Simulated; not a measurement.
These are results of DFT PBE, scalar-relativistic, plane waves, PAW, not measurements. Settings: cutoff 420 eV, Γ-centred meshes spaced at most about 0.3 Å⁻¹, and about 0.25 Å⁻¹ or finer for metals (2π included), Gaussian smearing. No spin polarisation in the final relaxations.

Temperature and zero-point effects are left out.

Compare these two cells of MgTiN, each relaxed at this level.

A.

```yaml
crystal:
  lattice:
    - [3.08213, 0.00000, 0.00000]
    - [-1.54107, 2.66921, 0.00000]
    - [0.00000, 0.00000, 9.92288]
  atoms:
    - { symbol: Mg, position: [0.00000, 0.00000, 0.00000] }
    - { symbol: Mg, position: [0.00000, 0.00000, 0.50000] }
    - { symbol: Ti, position: [0.66667, 0.33333, 0.25958] }
    - { symbol: Ti, position: [0.66667, 0.33333, 0.74042] }
    - { symbol: N, position: [0.33333, 0.66667, 0.35571] }
    - { symbol: N, position: [0.33333, 0.66667, 0.64429] }
```

B.

```yaml
crystal:
  lattice:
    - [2.99790, 0.00000, 0.00000]
    - [0.00000, 2.99790, 0.00000]
    - [0.00000, 0.00000, 8.99186]
  atoms:
    - { symbol: Mg, position: [0.00000, 0.50000, 0.13316] }
    - { symbol: Mg, position: [0.50000, 0.00000, 0.86684] }
    - { symbol: Ti, position: [0.00000, 0.50000, 0.60942] }
    - { symbol: Ti, position: [0.50000, 0.00000, 0.39058] }
    - { symbol: N, position: [0.00000, 0.50000, 0.37913] }
    - { symbol: N, position: [0.50000, 0.00000, 0.62087] }
```

Task: Which would you expect to be lower, and how large is the difference?

Result: B is lower, by 178 meV/atom. A has space group P-6m2 (No. 187), 13.6 Å³/atom and no gap on its mesh; B has space group P4/nmm (No. 129), 13.5 Å³/atom and no gap. Counting N atoms around Mg and Ti (those within 1.25 times the shortest such distance or 1.15 times the sum of covalent radii, 1.27 where that leaves under three; the shortest distance is added where it exceeds 1.18 times the sum of covalent radii; a slash parts the counts of unlike sites), A has Mg 6/6 from 4.0 Å, Ti 3 and B has Mg 1, Ti 5. Both come from invented guesses.

Cells relaxed within their symmetry can be saddle points.

Timing: of two of the runs behind this (PBE cell relaxation; inputs of 6 atoms), the shorter took 1.7 min of wall time and the longer 3.9 min, on one thread of Intel Xeon at 2.5 GHz (Skylake/Cascade Lake). Launch command: `dft run input.yaml --threads 1 --pin off --max-ram 2560MiB --backend cpu --events-out ev --progress --plain --runs-dir out`. The hosts were shared with other jobs. The program was a development build.
